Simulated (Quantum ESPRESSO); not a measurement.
Runs of Quantum ESPRESSO 7.5 on TePd. It takes space group Pm-3m (No. 221, cubic). The conventional cell has a = 3.631 Å, b = 3.631 Å, c = 3.631 Å, α = 90.00°, β = 90.00°, γ = 90.00°. Pd (site symmetry m-3m) is surrounded by 8 Te at 3.14 Å. Te (site symmetry m-3m) has 8 Pd at 3.14 Å as nearest neighbours. Measurements of this composition are mostly on another form, of space group No. 194.

| level | U | mixing beta | gap on the mesh (eV) | pressure (GPa) |
| --- | --- | --- | --- | --- |
| PBE+U | Pd d U = 3 eV | 0.3 | none | -9.9 |
| PBE+U | Pd d U = 1 eV | 0.3 | none | -10.3 |
| PBE | - | 0.5 | none | -10.4 |
| PBE+U | Pd d U = 6 eV | 0.3 | none | (b) |
| PBE+U | Pd d U = 5 eV | 0.3 | none | (a) |

Alike in all rows: task single point; potentials or basis SSSP 1.3 efficiency PBE; no spin polarisation; cell as given; k mesh 7 × 7 × 7; cutoff (eV) 816; smearing fermi-dirac 0.05 eV.

Task: Fill in the values left out.

Result: (a) -9.4; (b) -9.1.

Caveats: U without spin polarisation on a metal has little footing (some runs); the U is typed as a test and isn't derived for this compound (some runs).

A k mesh can miss the band edges, and the runs leave out spin-orbit coupling on Pd, Te.

A gap of «none» marks a metal or a gap under the smearing width.

Not every run made on this cell is shown here.

Wall-clock times with 2 atoms in the input: PBE single point, 17 s; PBE+U single point (4 runs), 20 to 22 s each. They ran on one thread of Arm Neoverse V2. This isn't a like-for-like benchmark. The hosts were shared with other jobs, which can slow a run.
